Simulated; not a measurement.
# KYS2: a single-point run

Aim: a sound single-point run of KYS2. The structure is shown as the input types it. The cell is built on a prototype (ordering on rocksalt) and needn't be the phase found in nature.

Program: an electronic-structure code. Level of theory: density functional or hybrid calculation with the settings of its input, plane waves (as first typed). These are calculated values, not measurements.

3 further runs of the same task are left out: 3 that didn't finish.

## Step 1: The starting structure

It takes space group R-3m (No. 166, trigonal). Conventional cell: a = 4.044 Å, b = 4.044 Å, c = 21.939 Å, α = 90.00°, β = 90.00°, γ = 120.00°. K (site symmetry -3m) has 6 S at 3.19 Å as nearest neighbours. Y (site symmetry -3m) is surrounded by 6 S at 2.77 Å. Around S (site symmetry 3m) lie 3 Y at 2.77 Å and 3 K at 3.19 Å.

Coordinates:

```
K Y S
1.0
     2.02188    1.16733    7.31288
    -2.02188    1.16733    7.31288
     0.00000   -2.33466    7.31288
K Y S
1 1 2
Direct
  0.00000 0.00000 0.00000
  0.50000 0.50000 0.50000
  0.23429 0.23429 0.23429
  0.76571 0.76571 0.76571
```

## Step 2: Input and run

Input file input.yaml:

```yaml
crystal:
  lattice:
    - [2.0218760281, 1.1673306691, 7.3128841509]
    - [-2.0218760281, 1.1673306691, 7.3128841509]
    - [0.0, -2.3346613382, 7.3128841509]
  atoms:
    - { symbol: K, position: [1.0, 0.0, 0.0] }
    - { symbol: "Y", position: [0.5, 0.5, 0.5] }
    - { symbol: S, position: [0.2342857407, 0.2342857407, 0.2342857407] }
    - { symbol: S, position: [0.7657142593, 0.7657142593, 0.7657142593] }
kpoints:
  mp_grid: { grid: [6, 6, 6] }
hamiltonian:
  xc: pbe
scf:
  occupations: { method: fixed }
  n_extra_bands: 5
  convergence: { dr2_threshold: 1.0 }
  max_iter: 80
output:
  forces: true
  stress: true
  eigenvalues: true
```

The run is started by

```console
$ dft run input.yaml --threads 4 --pin off --max-ram 3686MiB --backend cpu --events-out ev --progress --plain --runs-dir out
```

**Question.** How will this run end, and is anything wrong with its input?

The run converged and reported no error, with warnings (force scf threshold loose, stress scf threshold loose). Its log warns: «scf.convergence.dr2_threshold = 1e0 eV is looser than this run's default, which is 1e-7 eV or tighter. The error in the forces grows as the threshold's square root ...»

The threshold asked is loose, but the program put off the close and ended at dr2 = 1.1e-9, so little accuracy was lost here.

To check: delete scf.convergence.dr2_threshold (the default then holds).

Of two timed runs behind this (inputs of 4 atoms), the shorter needed 0.62 s of wall time and the longer 0.7 s, on 4 threads (processor not recorded). Among them: PBE single point, 0.62 s. The program was a development build.
